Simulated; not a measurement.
The calculation used DFT PBE, scalar-relativistic, plane waves, PAW. The screen uses 420 eV, coarse Γ-centred meshes (up to 0.6 Å⁻¹ on the start cell), Gaussian smearing of 0.2 eV, tolerances of 0.08 eV/Å and 0.8 GPa and 16 steps at most, with the symmetry of each start kept. Magnetic atoms start with parallel moments. Energies are free energies per atom, good to about 0.1 eV/atom between metallic cells, end volumes are rough, and groups of ends are read at 0.1 Å.

Two trial cells of Mg4FeO3, not yet relaxed:

A.

```xyz
8
Lattice="2.9800 0.0000 0.0000 0.0000 2.9800 0.0000 0.0000 0.0000 11.4000" Properties=species:S:1:pos:R:3 pbc="T T T"
Mg    0.0000    0.0000    9.2910
Mg    1.4900    1.4900    0.0000
Mg    0.0000    0.0000    2.1090
Mg    0.0000    0.0000    6.3840
Fe    1.4900    1.4900    4.1040
O     1.4900    1.4900    9.2910
O     0.0000    0.0000    0.0000
O     1.4900    1.4900    2.1090
```

B.

```xyz
8
Lattice="-2.9976 2.9976 2.9976 2.9976 -2.9976 2.9976 2.9976 2.9976 -2.9976" Properties=species:S:1:pos:R:3 pbc="T T T"
Mg    1.4988    1.4988    1.4988
Mg    1.4988    1.4988   -1.4988
Mg    1.4988   -1.4988    1.4988
Mg   -1.4988    1.4988    1.4988
Fe    0.0000    0.0000    0.0000
O     2.9976    0.0000    0.0000
O     0.0000    2.9976    0.0000
O     0.0000    0.0000    2.9976
```

Question: Which is lower as given, and which after relaxing?

Answer: As given, A is lower by 0.98 eV/atom. Relaxed, A is lower by 1.01 eV/atom, so the order holds. A goes from P4mm at 12.7 Å³/atom to P4mm at 13.0 Å³/atom and gains 0.08 eV/atom. B goes from Im-3m at 13.5 Å³/atom to Im-3m at 11.9 Å³/atom and gains 0.05 eV/atom. The closest pair in A goes from Fe–O at 2.00 Å to Fe–O and Mg–O at 2.07 Å. The closest pair in B goes from Mg–Fe and Mg–O at 2.60 Å to Mg–Fe and Mg–O at 2.49 Å. At the end: counting O atoms around Fe and Mg (those within 1.25 times the shortest such distance or 1.15 times the sum of covalent radii, 1.27 where that leaves under three; the shortest distance is added where it exceeds 1.18 times the sum of covalent radii; a slash parts the counts of unlike sites), A has Mg 5/6/8 from 4.4 Å, Fe 1 and B has Mg 6 from 2.5 Å, Fe 6 from 2.9 Å.

No Hubbard U is applied to the 3d shell of Fe. Other magnetic orders may lie lower.

Of two of the runs behind this (PBE cell relaxation; inputs of 8 atoms), the shorter needed 32 s of wall time and the longer 1.8 min, on one thread of Intel Xeon Platinum 8259CL (Skylake/Cascade Lake). Launch command: `dft run input.yaml --threads 1 --pin off --max-ram 2560MiB --backend cpu --events-out ev --progress --plain --runs-dir out`. The hosts were shared, and the program was a development build.
